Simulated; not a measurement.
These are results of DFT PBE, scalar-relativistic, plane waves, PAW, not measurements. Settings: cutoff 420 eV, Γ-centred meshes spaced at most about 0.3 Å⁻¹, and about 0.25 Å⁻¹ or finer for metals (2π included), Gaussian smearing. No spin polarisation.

These are static total energies at zero pressure.

Compare these two cells of Mo2W, each relaxed at this level.

A.

Space group P4/nmm:1 (No. 129). a = 3.170 Å, b = 3.170 Å, c = 18.980 Å, α = 90.00°, β = 90.00°, γ = 90.00°
| atom | site | symmetry | x | y | z |
| --- | --- | --- | --- | --- | --- |
| Mo | 2c | 4mm | 0.5000 | 0.0000 | 0.2094 |
| Mo | 2c | 4mm | 0.5000 | 0.0000 | 0.7074 |
| Mo | 2c | 4mm | 0.0000 | 0.5000 | 0.6246 |
| Mo | 2c | 4mm | 0.5000 | 0.0000 | 0.5415 |
| W | 2c | 4mm | 0.0000 | 0.5000 | 0.1261 |
| W | 2c | 4mm | 0.5000 | 0.0000 | 0.0420 |

B.

Space group P-3m1 (No. 164). a = 4.479 Å, b = 4.479 Å, c = 2.746 Å, α = 90.00°, β = 90.00°, γ = 120.00°
```csv
atom,site,symmetry,x,y,z
Mo,2d,3m.,0.3333,0.6667,0.6650
W,1a,-3m.,0.0000,0.0000,0.0000
```

Question: Which is lower in energy, and by how much?

Answer: They are level within the accuracy (under 1 meV/atom apart). A has Mo and W ordered on bcc sites, space group P4/nmm (No. 129), 15.9 Å³/atom and no gap on its mesh; B has Mo and W ordered on bcc sites, space group P-3m1 (No. 164), 15.9 Å³/atom and no gap. Counting all near atoms (those within 1.25 times the shortest distance at each site; a plus sign parts nearer from farther groups), A and B both have Mo 8+6, W 8+6. Both come from invented guesses. The lowest form computed isn't among them: it has the MoSi2 (C11b) type, space group I4/mmm (No. 139), 15.9 Å³/atom and lies 5 meV/atom below the best shown.

For metals, differences of a few meV/atom aren't resolved. These runs have no spin–orbit coupling, which can matter for W. Cells relaxed within their symmetry can be saddle points. Some structure types and database cells were kept out of the candidates from the start, so a known form may be missing.
